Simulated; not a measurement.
**TaGe₄Pt polymorphs, one row open**

Method: DFT PBE, scalar-relativistic, plane waves, PAW. All cells share a 420 eV cutoff and Γ-centred k meshes spaced at most about 0.3 Å⁻¹ (about 0.25 or finer for metals, 2π included). No spin polarisation.

These are static total energies at zero pressure. Rows are sorted by volume; energies count from the lowest form computed. Coordination counts Ge atoms around Pt and Ta (those within 1.25 times the shortest such distance or 1.15 times the sum of covalent radii).

```csv
row,form,source,atoms,coordination,V (Å³/atom),gap on mesh (eV),ΔE (meV/atom)
1,P4/mmm,invented,6,"Ta 10, Pt 10",16.7,0,16
2,P4/mcc,invented,12,"Ta 8, Pt 8",17.6,0,62
3,Cm,invented,6,"Ta 8, Pt 8",17.7,0,0
4,I422,invented,6,"Ta 8, Pt 8",17.8,0,?
5,P4/mmm,invented,6,"Ta 8, Pt 8",18.6,0,56
6,P4/mmm,invented,6,"Ta 8, Pt 8",18.6,0,54
```

The cell of row 4:

```cif
data_structure
_symmetry_space_group_name_H-M 'I422'
_symmetry_Int_Tables_number 97
_cell_length_a 6.0726
_cell_length_b 6.0726
_cell_length_c 5.8082
_cell_angle_alpha 90.000
_cell_angle_beta 90.000
_cell_angle_gamma 90.000
_cell_volume 214.18
loop_
_atom_site_label
_atom_site_type_symbol
_atom_site_symmetry_multiplicity
_atom_site_Wyckoff_symbol
_atom_site_fract_x
_atom_site_fract_y
_atom_site_fract_z
_atom_site_occupancy
Ta1 Ta 2 a 0.00000 0.00000 0.00000 1
Ge1 Ge 8 j 0.34742 0.15258 0.25000 1
Pt1 Pt 2 b 0.00000 0.00000 0.50000 1
```

Task: Estimate the missing energy, and say where the row ranks.

Result: 37 meV/atom, which puts it above row 1 and below row 6. Counting Ge atoms around Pt and Ta, row 4 and the lowest form (row 3) both have Ta 8, Pt 8. Row 4 and the lowest form (row 3) both hold Ge–Ge pairs.

An observed structure of this formula, if there is one, may be missing.

The k mesh leaves some 4 meV/atom of noise in the energy of each metallic cell. Spin–orbit coupling, which can matter for Pt and Ta, is left out. Cells relaxed within their symmetry can be saddle points. Some types were kept out of the candidates beforehand, so the set may lack a known form.
